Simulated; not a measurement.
Relaxation: AlFe2B2

The input file (plane waves):

```yaml
crystal:
  lattice:
    - [2.823582, 0.0, 0.0]
    - [-0.0242, -6.969075, 0.0]
    - [0.0, 0.0, 13.26202]
  atoms:
    - { symbol: Fe, position: [0.967473, 0.896326, 0.127758], spin: 4.0 }
    - { symbol: Fe, position: [0.972504, 0.502343, 0.149811], spin: 4.0 }
    - { symbol: Al, position: [0.519724, 0.192684, 0.134528] }
    - { symbol: B, position: [0.489783, 0.686965, 0.067543] }
    - { symbol: B, position: [0.480081, 0.436748, 0.022083] }
kpoints:
  mp_grid: { grid: [6, 3, 1], shift: [0.0, 0.5, 0.0] }
magnetization:
  spin_polarized: true
scf:
  occupations: { method: fermi_dirac }
  lower_state_search: "off"
hamiltonian:
  pseudopotentials: { kind: paw }
  xc: pbesol
basis:
  ecutwfc: 420
  fft_grid_basis: typed
relax:
  max_steps: 80
output:
  forces: true
  stress: true
  eigenvalues: true
  bader: false
  populations: true
  elf: true
  write_potential: true
  volumetric_format: npy
  dos:
    e_range: [-12, 8]
    de: 0.05
    projected: { site_lists: { Al: [Al], B: [B], Fe: [Fe] } }
    method: { smearing: { sigma: 0.1, scheme: gaussian } }
  write_density: true
checkpoint:
  read: saved_state
```

The command:

```bash
dft run input.yaml --threads 2 --pin off --max-ram 4096MiB --backend cpu --events-out ev --progress --plain --runs-dir out
```

Origin of the cell: a slab in vacuum, so it need not be a known compound.

The smearing width isn't typed, so it takes its default of 0.1 eV.

The saved state is a converged single point of the same cell. Its moments changed on the way.

Steps:

```
step  ΔF (meV/atom)  max force component (eV/Å)  SCF iterations  step was
   1            0.0                       2.803               8  accepted
   2         -192.4                       2.151               8  accepted
   3         -313.6                       1.099              11  accepted
   4         -365.7                       1.148              11  accepted
   5         -400.0                       1.146              11  accepted
   6         -423.0                       0.742               9  accepted
   7         -428.3                       0.583               8  accepted
   8         -430.3                       0.107               5  accepted
   9         -430.6                       0.012               8  accepted
  10         -430.6                       0.005               6  accepted
```

Step 1, with forces in eV/Å:

```xyz
5
Lattice="2.824 0.000 0.000 -0.024 -6.969 0.000 0.000 0.000 13.262" Properties=species:S:1:pos:R:3:forces:R:3 pbc="T T T" step=1
Fe    2.710   -6.247    1.694    0.381    1.987   -0.790
Fe    2.734   -3.501    1.987    0.237   -0.680   -2.562
Al    1.463   -1.343    1.784   -0.502   -0.010   -0.375
B     1.366   -4.788    0.896   -0.178    0.936    0.924
B     1.345   -3.044    0.293    0.062   -2.232    2.803
```

Step 2, with forces in eV/Å:

```xyz
5
Lattice="2.824 0.000 0.000 -0.024 -6.969 0.000 0.000 0.000 13.262" Properties=species:S:1:pos:R:3:forces:R:3 pbc="T T T" step=2
Fe    2.736   -6.157    1.650    0.262    1.114   -0.423
Fe    2.744   -3.517    1.926    0.191   -0.352   -2.151
Al    1.436   -1.294    1.691   -0.296   -0.066   -0.315
B     1.359   -4.795    0.959   -0.178    0.283    0.765
B     1.343   -3.158    0.429    0.021   -0.978    2.123
```

Step 3, with forces in eV/Å:

```xyz
5
Lattice="2.824 0.000 0.000 -0.024 -6.969 0.000 0.000 0.000 13.262" Properties=species:S:1:pos:R:3:forces:R:3 pbc="T T T" step=3
Fe    2.765   -6.086    1.631   -0.022   -0.097   -0.184
Fe    2.767   -3.537    1.747   -0.210   -0.011   -0.793
Al    1.405   -1.259    1.628   -0.092    0.195    0.196
B     1.342   -4.815    1.033    0.150   -0.847    1.099
B     1.339   -3.225    0.614    0.174    0.761   -0.318
```

Step 4, with forces in eV/Å:

```xyz
5
Lattice="2.824 0.000 0.000 -0.024 -6.969 0.000 0.000 0.000 13.262" Properties=species:S:1:pos:R:3:forces:R:3 pbc="T T T" step=4
Fe    2.762   -6.088    1.648    0.065   -0.305   -0.168
Fe    2.757   -3.526    1.640    0.291    0.245   -1.127
Al    1.377   -1.253    1.655   -0.020    0.081    0.276
B     1.359   -4.831    1.124   -0.138   -0.585    1.147
B     1.363   -3.223    0.587   -0.199    0.565   -0.130
```

Step 5, with forces in eV/Å:

```xyz
5
Lattice="2.824 0.000 0.000 -0.024 -6.969 0.000 0.000 0.000 13.262" Properties=species:S:1:pos:R:3:forces:R:3 pbc="T T T" step=5
Fe    2.769   -6.105    1.672   -0.065   -0.121   -0.146
Fe    2.776   -3.500    1.517   -0.406    0.083    0.499
Al    1.375   -1.266    1.724   -0.004   -0.016    0.101
B     1.350   -4.835    1.199    0.167   -0.251    0.690
B     1.348   -3.215    0.542    0.308    0.304   -1.146
```

Step 6, with forces in eV/Å:

```xyz
5
Lattice="2.824 0.000 0.000 -0.024 -6.969 0.000 0.000 0.000 13.262" Properties=species:S:1:pos:R:3:forces:R:3 pbc="T T T" step=6
Fe    2.765   -6.114    1.691    0.003   -0.052   -0.040
Fe    2.771   -3.457    1.463   -0.022   -0.009    0.622
Al    1.368   -1.282    1.714    0.007    0.028   -0.008
B     1.355   -4.824    1.333    0.008    0.111    0.169
B     1.358   -3.244    0.452    0.004   -0.078   -0.741
```

Step 7, with forces in eV/Å:

```xyz
5
Lattice="2.824 0.000 0.000 -0.024 -6.969 0.000 0.000 0.000 13.262" Properties=species:S:1:pos:R:3:forces:R:3 pbc="T T T" step=7
Fe    2.766   -6.110    1.707   -0.003    0.072   -0.034
Fe    2.769   -3.419    1.478    0.001   -0.052   -0.582
Al    1.369   -1.276    1.639    0.003    0.063    0.012
B     1.356   -4.781    1.455   -0.001   -0.206    0.158
B     1.357   -3.336    0.374    0.001    0.124    0.449
```

Step 8, with forces in eV/Å:

```xyz
5
Lattice="2.824 0.000 0.000 -0.024 -6.969 0.000 0.000 0.000 13.262" Properties=species:S:1:pos:R:3:forces:R:3 pbc="T T T" step=8
Fe    2.766   -6.109    1.711   -0.001   -0.042   -0.007
Fe    2.769   -3.430    1.457   -0.008    0.082    0.088
Al    1.371   -1.269    1.626   -0.002    0.000    0.040
B     1.356   -4.796    1.470    0.003    0.067   -0.091
B     1.357   -3.317    0.390    0.009   -0.106   -0.026
```

Step 10, with forces in eV/Å:

```xyz
5
Lattice="2.824 0.000 0.000 -0.024 -6.969 0.000 0.000 0.000 13.262" Properties=species:S:1:pos:R:3:forces:R:3 pbc="T T T" step=10
Fe    2.766   -6.110    1.703    0.000   -0.001    0.000
Fe    2.769   -3.426    1.462    0.000    0.001   -0.005
Al    1.370   -1.271    1.643    0.000    0.001    0.000
B     1.356   -4.794    1.456    0.000    0.002    0.000
B     1.357   -3.321    0.391    0.000   -0.002    0.005
```

```yaml
Free_energy_lowered_by: 430.6 meV/atom
Final_pressure: -0.82 GPa
Relaxation_steps_listed: 10
Gap_on_the_mesh: none (metal)
Site_moments_at_the_end_small_spheres_which_read_low: Fe1 +1.9 μB
Total_moment: 2.16 μB
```

Caveats: no dipole correction across the slab; stress and pressure are means over slab and vacuum; the SCF threshold is looser than advised for a stress; the exchange-correlation potential is rough where the density is thin; the k mesh is coarse if the cell is a metal; the magnetic state was chosen at the start cell and may not be the lowest after relaxing.

Time: 2 min on 2 threads of Arm Neoverse V1 (shared host), peak memory 0.54 GiB, from a saved density.
